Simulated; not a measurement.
A relaxed cell of ZnCd₃S₄ is given with its symmetry left out. The cell was found from a structure generator's guess, not taken from experiment.

Theory: DFT PBE, scalar-relativistic, plane waves, PAW. Cutoff 420 eV, Γ-centred mesh, Gaussian smearing, no spin polarisation.

```
Zn Cd S
1.0
     4.08704    0.00000    0.00000
     0.00000    4.08704    0.00000
     0.00000    0.00000   11.70780
Zn Cd S
1 3 4
Cartesian
  0.0000 0.0000 0.0000
  2.0435 2.0435 2.7894
  0.0000 0.0000 5.8539
  2.0435 2.0435 8.9184
  2.0435 0.0000 4.3216
  0.0000 2.0435 7.3862
  2.0435 0.0000 10.4557
  0.0000 2.0435 1.2521
```

The zero of energy is the elements' standard structures at the same level; no fitted shifts are applied.

**Question.** What space group does it have?

**Answer.** P-4m2 (No. 115), with Zn and Cd ordered on zinc blende sites. Conventional cell: a = 4.087 Å, c = 11.708 Å. Zn is surrounded by 4 S at 2.40 Å; Cd on a site of symmetry 2mm has 4 S at 2.55–2.56 Å; around Cd on a site of symmetry -4m2 lie 4 S at 2.55 Å; S on its first site is surrounded by 4 Cd at 2.55 Å; 1 more site not described.

**Question.** How far does it lie from the elements in energy?

**Answer.** −0.686 eV/atom. Whether it is stable depends on the other phases of the system, which aren't compared here.

**Question.** Is it a metal?

**Answer.** No, the gap on the 8×8×4 mesh is 1.17 eV.

The last run used an 8×8×4 mesh (in the run's order of axes) for its 8-atom cell and Gaussian smearing of 0.02 eV. Kohn–Sham gaps at this level usually fall short of measured ones. The reference form of S is held partly by dispersion forces, which this level lacks. A later test with randomly moved atoms came back to the same energy, though modes that don't fit the test's cell weren't probed.

Wall times with 8 atoms in the input, where recorded: PBE single point, 2.5 s; PBE cell relaxation, 30 s. They ran on 4 threads of Arm Neoverse V2. Launch command: `dft run input.yaml --threads 4 --pin off --max-ram 8192MiB --backend cpu --events-out ev --progress --plain --runs-dir out`. The times give a sense of scale, and aren't a controlled comparison. The hosts were shared with other jobs. The program was a development build.
